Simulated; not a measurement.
## Pressure against volume in BaGe

The cell was reached from a generator's guess, though it ends in a space group that the part of the Crystallography Open Database at hand lists for this formula.

All numbers below come from DFT PBE, scalar-relativistic, plane waves, PAW. Plane waves to 420 eV, an 8×8×8 mesh through Γ for the 4-atom cell and 0.10 eV Gaussian smearing; no spin polarisation.

```yaml
crystal:
  lattice:
    - [2.54000, -6.08181, 0.00000]
    - [2.54000, 6.08181, 0.00000]
    - [0.00000, 0.00000, 4.34394]
  atoms:
    - { symbol: Ba, position: [0.86349, 0.13651, 0.75000] }
    - { symbol: Ba, position: [0.13651, 0.86349, 0.25000] }
    - { symbol: Ge, position: [0.56451, 0.43549, 0.75000] }
    - { symbol: Ge, position: [0.43549, 0.56451, 0.25000] }
```

The cell was set to several volumes, with shape and atoms relaxed at each where symmetry leaves them free. Pressure is positive in compression, and energies count from the lowest row. No row has a gap on its mesh.

```
row  V (Å³/atom)  P (GPa)  ΔE (meV/atom)
  1       29.526     4.92           55.3
  2       30.532        ?              ?
  3       31.539     2.07           12.5
  4       32.546     0.96            3.0
  5       33.552    -0.01            0.0
  6       34.559    -0.82            2.6
  7       35.565    -1.46            9.9
  8       36.907    -2.07           25.0
```

Question: Find B = −V·ΔP/ΔV from rows 4 and 6 and from rows 1 and 3, and from the two its slope B′ and its value B0 at zero pressure.

Answer: Rows 4 and 6 give −(32.546 + 34.559)/2 × (-0.82 − (0.96))/(34.559 − 32.546) = 29.7 GPa at a mean pressure of 0.07 GPa. Rows 1 and 3 give −(29.526 + 31.539)/2 × (2.07 − (4.92))/(31.539 − 29.526) = 43.2 GPa at a mean pressure of 3.50 GPa. So B′ = (43.2 − 29.7)/(3.50 − (0.07)) = 3.94 and B0 = 29.7 − 3.94 × (0.07) = 29.4 GPa. A third-order Birch–Murnaghan fit to all the energies gives B0 = 28.7 GPa and B′ = 4.6.

Question: Estimate the pressure and energy of row 2.

Answer: From row 5, V0 = 33.552 × (1 + (-0.01)/29.4) = 33.541 Å³/atom. Murnaghan's form P = (B0/B′)·[(V0/V)^B′ − 1] gives (29.4/3.94) × [(33.541/30.532)^3.94 − 1] = 3.34 GPa; the computed pressure is 3.38 GPa, so the estimate is off by -0.04 GPa. The work of compression from row 3, with the mean of the two pressures, gives ΔE = 12.5 + (3.34 + 2.07)/2 × (31.539 − 30.532)/160.2 × 1000 = 29.5 meV/atom (1 eV/Å³ = 160.2 GPa); the computed value is 29.4 meV/atom.

All volumes keep the k mesh of the relaxed cell. A later test with randomly moved atoms came back to the same energy, though modes that don't fit the test's cell weren't probed.

Wall times with 4 atoms in the input, where recorded: PBE cell relaxation (2 runs), 6.4 to 36 s each; PBE fixed-volume relaxation (7 runs), 22 to 47 s each. They ran on one thread of AMD EPYC 9R45 (Zen 5). Launch command: `dft run input.yaml --threads 1 --pin off --max-ram 2560MiB --backend cpu --events-out ev --progress --plain --runs-dir out`. Each time covers all that its run computed. The hosts were shared with other jobs. The program was a development build.
